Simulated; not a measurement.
Theory: DFT PBE, scalar-relativistic, plane waves, PAW. Settings: cutoff 420 eV, Γ-centred meshes spaced at most about 0.3 Å⁻¹ (2π included), Gaussian smearing. No spin polarisation in the final relaxations.

Temperature and zero-point effects are left out. All come from trial cells, and lower structures may exist.

Problem. Order these relaxed structures of AlIn₃N₄ by energy, lowest first, with the energy over the lowest of them.
A.

```
CELL_PARAMETERS angstrom
3.23200 -4.57495 0.00000
3.23200 4.57495 0.00000
0.00000 0.00000 3.23420
ATOMIC_POSITIONS crystal
Al 0.50000 0.50000 0.50000
In 0.50000 0.00000 0.00000
In 0.00000 0.00000 0.50000
In 0.00000 0.50000 0.00000
N 0.73445 0.73445 0.00000
N 0.72964 0.27036 0.50000
N 0.27036 0.72964 0.50000
N 0.26555 0.26555 0.00000
```

B.

```
CELL_PARAMETERS angstrom
3.24775 0.00000 0.00000
0.00000 3.24775 0.00000
0.00000 0.00000 9.14169
ATOMIC_POSITIONS crystal
Al 0.00000 0.00000 0.50000
In 0.00000 0.00000 0.00000
In 0.50000 0.50000 0.26103
In 0.50000 0.50000 0.73897
N 0.00000 0.00000 0.27114
N 0.50000 0.50000 0.50000
N 0.00000 0.00000 0.72886
N 0.50000 0.50000 0.00000
```

Solution. A (0 meV/atom), B (15 meV/atom). Forms: A Al and In ordered on rock salt sites, Cmmm; B Al and In ordered on rock salt sites, P4/mmm. Counting N atoms around Al and In (those within 1.25 times the shortest such distance or 1.15 times the sum of covalent radii; a plus sign parts nearer from farther groups): A has Al 6, In 6; B has Al 2+4, In 6. Even the lowest lies +0.08 eV/atom against the elements.

Cells relaxed within their symmetry can be saddle points. Some structure types and database cells were kept out of the candidates from the start, so a known form may be missing.

Cost: of two of the runs behind this (PBE cell relaxation; inputs of 8 atoms), the shorter needed 78 s of wall time and the longer 3.7 min, on one thread of Arm Neoverse V2. Launch command: `dft run input.yaml --threads 1 --pin off --max-ram 2560MiB --backend cpu --events-out ev --progress --plain --runs-dir out`. The hosts were shared, so the times are rough. The program was a development build.
